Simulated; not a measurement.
Theory: DFT PBE, scalar-relativistic, plane waves, PAW. Settings: cutoff 420 eV, Γ-centred meshes spaced at most about 0.3 Å⁻¹, and about 0.25 Å⁻¹ or finer for metals (2π included), Gaussian smearing. Spin is collinear in cells that carry moments; the others ran without spin or lost their moments.

These are static total energies at zero pressure.

Compare these two cells of GeIrPd3, each relaxed at this level.

A. (no moments)

Space group Cm (No. 8). a = 8.414 Å, b = 4.025 Å, c = 5.658 Å, α = 90.00°, β = 127.89°, γ = 90.00°
```
atom  site  symmetry       x       y       z
  Ge    2a         m  0.5050  0.5000  0.0064
  Pd    2a         m  0.1763  0.0000  0.5710
  Pd    2a         m  0.0991  0.5000  0.8215
  Pd    2a         m  0.8151  0.0000  0.4322
  Ir    2a         m  0.9045  0.5000  0.1689
```

B. (parallel moments up to 0.4 μB)

Space group P3m1 (No. 156). a = 2.842 Å, b = 2.842 Å, c = 10.864 Å, α = 90.00°, β = 90.00°, γ = 120.00°
| atom | site | symmetry | x | y | z |
| --- | --- | --- | --- | --- | --- |
| Ge | 1b | 3m. | 0.3333 | 0.6667 | 0.9990 |
| Pd | 1a | 3m. | 0.0000 | 0.0000 | 0.8153 |
| Pd | 1c | 3m. | 0.6667 | 0.3333 | 0.1878 |
| Pd | 1b | 3m. | 0.3333 | 0.6667 | 0.5995 |
| Ir | 1a | 3m. | 0.0000 | 0.0000 | 0.3984 |

Question: Which would you expect to be lower, and how large is the difference?

Answer: A is lower, by 74 meV/atom. A has space group Cm (No. 8), 15.1 Å³/atom and no gap on its mesh; B has space group P3m1 (No. 156), 15.2 Å³/atom and no gap. Counting Ir or Pd atoms around Ge (for each partner element, those within 1.25 times its shortest distance or 1.15 times the sum of covalent radii, where it is the nearest in units of that sum or under 1.3), A has Ge 12 and B has Ge 6. Their magnetic states differ too. Both come from invented guesses.

Spin–orbit coupling, which can matter for Ir, is left out. Another magnetic order may lie lower. Cells relaxed within their symmetry can be saddle points.
